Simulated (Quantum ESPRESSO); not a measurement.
Here is a Quantum ESPRESSO 7.5 calculation.

File pw.in:

```
&CONTROL
  calculation = 'scf'
  prefix = 'pwscf'
  outdir = './tmp'
  pseudo_dir = './pseudo'
  tprnfor = .true.
  disk_io = 'low'
/
&SYSTEM
  ibrav = 0
  nat = 6
  ntyp = 4
  ecutwfc = 45
  ecutrho = 360
  nbnd = 40
  occupations = 'smearing'
  smearing = 'gaussian'
  degauss = 0.00367493
  nspin = 2
  starting_magnetization(1) = 0.3333
  starting_magnetization(2) = 0
  starting_magnetization(3) = -0.3333
  starting_magnetization(4) = -0
  nosym = .true.
/
&ELECTRONS
  conv_thr = 1.5d-06
  electron_maxstep = 100
  mixing_beta = 0.7
  mixing_ndim = 20
  startingpot = 'file'
  mixing_fixed_ns = 8
/
ATOMIC_SPECIES
Ir1  192.2170 ir_pbe_v1.2.uspp.F.UPF
O1    15.9990 o_pbe_v1.2.uspp.F.UPF
Ir2  192.2170 ir_pbe_v1.2.uspp.F.UPF
O2    15.9990 o_pbe_v1.2.uspp.F.UPF
CELL_PARAMETERS angstrom
   0.0000000000    2.4267206500    2.4267206500
   2.4267206500    0.0000000000    2.4267206500
   4.8534413000    4.8534413000    0.0000000000
ATOMIC_POSITIONS crystal
Ir1    0.0000000000    0.0000000000    0.0000000000
O1     0.2500000000    0.2500000000    0.1250000000
O1     0.7500000000    0.7500000000    0.3750000000
Ir2    0.0000000000    0.0000000000    0.5000000000
O2     0.2500000000    0.2500000000    0.6250000000
O2     0.7500000000    0.7500000000    0.8750000000
K_POINTS automatic
3 3 3 0 0 0
HUBBARD {ortho-atomic}
U Ir1-5d 2.0
U Ir2-5d 2.0
```

Contents of pp_density.in:

```
&INPUTPP
  prefix = 'pwscf'
  outdir = './tmp'
  filplot = 'density.dat'
  plot_num = 0
/
&PLOT
  nfile = 1
  filepp(1) = 'density.dat'
  iflag = 3
  output_format = 6
  fileout = 'density.cube'
/
```

Contents of pp_potential.in:

```
&INPUTPP
  prefix = 'pwscf'
  outdir = './tmp'
  filplot = 'potential.dat'
  plot_num = 11
/
&PLOT
  nfile = 1
  filepp(1) = 'potential.dat'
  iflag = 3
  output_format = 6
  fileout = 'potential.cube'
/
```

File pp_spin.in:

```
&INPUTPP
  prefix = 'pwscf'
  outdir = './tmp'
  filplot = 'spin.dat'
  plot_num = 6
/
&PLOT
  nfile = 1
  filepp(1) = 'spin.dat'
  iflag = 3
  output_format = 6
  fileout = 'spin.cube'
/
```

start.in

```
&CONTROL
  calculation = 'scf'
  prefix = 'pwscf'
  outdir = './tmp'
  pseudo_dir = './pseudo'
  disk_io = 'nowf'
/
&SYSTEM
  ibrav = 0
  nat = 6
  ntyp = 4
  ecutwfc = 45
  ecutrho = 360
  nbnd = 40
  occupations = 'smearing'
  smearing = 'gaussian'
  degauss = 0.00367493
  nspin = 2
  starting_magnetization(1) = 0.3333
  starting_magnetization(2) = 0
  starting_magnetization(3) = -0.3333
  starting_magnetization(4) = -0
  nosym = .true.
/
&ELECTRONS
  conv_thr = 1.5d-06
  electron_maxstep = 1
  mixing_beta = 0.7
  mixing_ndim = 20
  scf_must_converge = .false.
/
ATOMIC_SPECIES
Ir1  192.2170 ir_pbe_v1.2.uspp.F.UPF
O1    15.9990 o_pbe_v1.2.uspp.F.UPF
Ir2  192.2170 ir_pbe_v1.2.uspp.F.UPF
O2    15.9990 o_pbe_v1.2.uspp.F.UPF
CELL_PARAMETERS angstrom
   0.0000000000    2.4267206500    2.4267206500
   2.4267206500    0.0000000000    2.4267206500
   4.8534413000    4.8534413000    0.0000000000
ATOMIC_POSITIONS crystal
Ir1    0.0000000000    0.0000000000    0.0000000000
O1     0.2500000000    0.2500000000    0.1250000000
O1     0.7500000000    0.7500000000    0.3750000000
Ir2    0.0000000000    0.0000000000    0.5000000000
O2     0.2500000000    0.2500000000    0.6250000000
O2     0.7500000000    0.7500000000    0.8750000000
K_POINTS automatic
3 3 3 0 0 0
HUBBARD {ortho-atomic}
U Ir1-5d 2.0
U Ir2-5d 2.0
```

File occup.txt:

```
 0.6566  0.1268  0.0716  0.3203  0.3189
 0.1268  0.7503  0.2154 -0.3313  0.1227
 0.0716  0.2154  0.6968  0.1873 -0.3531
 0.3203 -0.3313  0.1873  0.4774 -0.0449
 0.3189  0.1227 -0.3531 -0.0449  0.4189
 0.1547 -0.2294 -0.1816  0.1601 -0.1399
-0.2294  0.3450  0.3177 -0.2156  0.1612
-0.1816  0.3177  0.6848  0.0238 -0.2853
 0.1601 -0.2156  0.0238  0.2607 -0.3465
-0.1399  0.1612 -0.2853 -0.3465  0.5548
 0.0000  0.0000  0.0000  0.0000  0.0000
 0.0000  0.0000  0.0000  0.0000  0.0000
 0.0000  0.0000  0.0000  0.0000  0.0000
 0.0000  0.0000  0.0000  0.0000  0.0000
 0.0000  0.0000  0.0000  0.0000  0.0000
 0.0000  0.0000  0.0000  0.0000  0.0000
 0.0000  0.0000  0.0000  0.0000  0.0000
 0.0000  0.0000  0.0000  0.0000  0.0000
 0.0000  0.0000  0.0000  0.0000  0.0000
 0.0000  0.0000  0.0000  0.0000  0.0000
 0.0000  0.0000  0.0000  0.0000  0.0000
 0.0000  0.0000  0.0000  0.0000  0.0000
 0.0000  0.0000  0.0000  0.0000  0.0000
 0.0000  0.0000  0.0000  0.0000  0.0000
 0.0000  0.0000  0.0000  0.0000  0.0000
 0.0000  0.0000  0.0000  0.0000  0.0000
 0.0000  0.0000  0.0000  0.0000  0.0000
 0.0000  0.0000  0.0000  0.0000  0.0000
 0.0000  0.0000  0.0000  0.0000  0.0000
 0.0000  0.0000  0.0000  0.0000  0.0000
 0.0000  0.0000  0.0000  0.0000  0.0000
 0.0000  0.0000  0.0000  0.0000  0.0000
 0.0000  0.0000  0.0000  0.0000  0.0000
 0.0000  0.0000  0.0000  0.0000  0.0000
 0.0000  0.0000  0.0000  0.0000  0.0000
 1.0000  0.0000  0.0000  0.0000  0.0000
 0.0000  1.0000  0.0000  0.0000  0.0000
 0.0000  0.0000  1.0000  0.0000  0.0000
 0.0000  0.0000  0.0000  1.0000  0.0000
 0.0000  0.0000  0.0000  0.0000  1.0000
 0.0000  0.0000  0.0000  0.0000  0.0000
 0.0000  0.0000  0.0000  0.0000  0.0000
 0.0000  0.0000  0.0000  0.0000  0.0000
 0.0000  0.0000  0.0000  0.0000  0.0000
 0.0000  0.0000  0.0000  0.0000  0.0000
 0.0000  0.0000  0.0000  0.0000  0.0000
 0.0000  0.0000  0.0000  0.0000  0.0000
 0.0000  0.0000  0.0000  0.0000  0.0000
 0.0000  0.0000  0.0000  0.0000  0.0000
 0.0000  0.0000  0.0000  0.0000  0.0000
 0.0000  0.0000  0.0000  0.0000  0.0000
 0.0000  0.0000  0.0000  0.0000  0.0000
 0.0000  0.0000  0.0000  0.0000  0.0000
 0.0000  0.0000  0.0000  0.0000  0.0000
 0.0000  0.0000  0.0000  0.0000  0.0000
 0.0000  0.0000  0.0000  0.0000  0.0000
 0.0000  0.0000  0.0000  0.0000  0.0000
 0.0000  0.0000  0.0000  0.0000  0.0000
 0.0000  0.0000  0.0000  0.0000  0.0000
 0.0000  0.0000  0.0000  0.0000  0.0000
```

Potentials or basis: GBRV 1.5 PBE.

Command:

```bash
$ OMP_NUM_THREADS=1 mpirun -n 2 pw.x -nk 2 -in start.in > start.out
$ cp occup.txt tmp/pwscf.save/occup.txt
$ OMP_NUM_THREADS=1 mpirun -n 2 pw.x -nk 2 -in pw.in > pw.out
$ OMP_NUM_THREADS=1 mpirun -n 1 pp.x -in pp_density.in > pp_density.out
$ OMP_NUM_THREADS=1 mpirun -n 1 pp.x -in pp_potential.in > pp_potential.out
$ OMP_NUM_THREADS=1 mpirun -n 1 pp.x -in pp_spin.in > pp_spin.out
```

**Question.** Estimate the net moment.

**Answer.** -0.89 μB per cell.

**Question.** What does it give for the band gap on the k mesh?

**Answer.** None (metal or under the smearing width).

Eigenvalues of the final occupation matrices:
```
    site  spin  trace               eigenvalues
Ir1 1 5d     1   3.40  0.46 0.49 0.49 0.98 0.98
Ir1 1 5d     2   3.77  0.59 0.59 0.62 0.98 0.98
Ir2 4 5d     1   3.39  0.47 0.48 0.48 0.98 0.98
Ir2 4 5d     2   3.78  0.60 0.60 0.62 0.98 0.98
```

Caveat: the k mesh is coarse (spacing up to 0.75 Å⁻¹), so the values aren't converged. The state reached can hang on the start; a lower one may exist.

Cost: the PBE+U single point behind this (6 atoms in its input) took 1.7 min (wall time) on 2 MPI ranks of Arm Neoverse V2. The host was shared with other jobs.
